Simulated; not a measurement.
Level of theory: DFT PBE, scalar-relativistic, plane waves, PAW. Cutoff 420 eV, Γ-centred meshes of about 0.25 Å⁻¹ or finer for metals and 0.3 Å⁻¹ for insulators (2π included), Gaussian smearing. No spin polarisation.

A search over trial structures of Cd₃Te₅ gave this relaxed cell.

```yaml
crystal:
  lattice:
    - [6.20221, 0.00000, 0.00000]
    - [0.00000, 6.20221, 0.00000]
    - [0.00000, 0.00000, 6.20221]
  atoms:
    - { symbol: Cd, position: [0.50000, 0.00000, 0.00000] }
    - { symbol: Cd, position: [0.00000, 0.50000, 0.00000] }
    - { symbol: Cd, position: [0.00000, 0.00000, 0.50000] }
    - { symbol: Te, position: [0.00000, 0.50000, 0.50000] }
    - { symbol: Te, position: [0.50000, 0.00000, 0.50000] }
    - { symbol: Te, position: [0.50000, 0.50000, 0.00000] }
    - { symbol: Te, position: [0.00000, 0.00000, 0.00000] }
    - { symbol: Te, position: [0.50000, 0.50000, 0.50000] }
```

Task: Does it survive phonon and random-displacement tests?

Result: As far as tested, yes. The phonons at Γ show no imaginary mode. (Phonon run: 6×6×6 k mesh, Gaussian smearing of 0.10 eV.) After random moves of the atoms it relaxes back. Other q points weren't tested. The optical modes at Γ run from 30 to 119 cm⁻¹. Cd has 6 Te at 3.10 Å; Te on a site of symmetry 4/mmm has 2 Te at 3.10 Å and 4 Cd at 3.10 Å; Te on a site of symmetry m-3m is surrounded by 6 Cd at 3.10 Å; Te on a second site of symmetry m-3m has 6 Te at 3.10 Å.

Spin–orbit coupling, which can matter for Te, is left out. Phonons of metals hang on the k mesh and the smearing.

Wall-clock times, where recorded: PBE cell relaxation (8 atoms), 2.2 min on one thread; PBE phonon run, 7.6 min on 3 threads. They ran on Arm Neoverse V2. Launch command of the longer: `dft run input.yaml --threads 3 --pin off --max-ram 7680MiB --backend cpu --events-out ev --progress --plain --runs-dir out`. The times give a sense of scale, and aren't a controlled comparison. The hosts were shared with other jobs. The program was a development build.
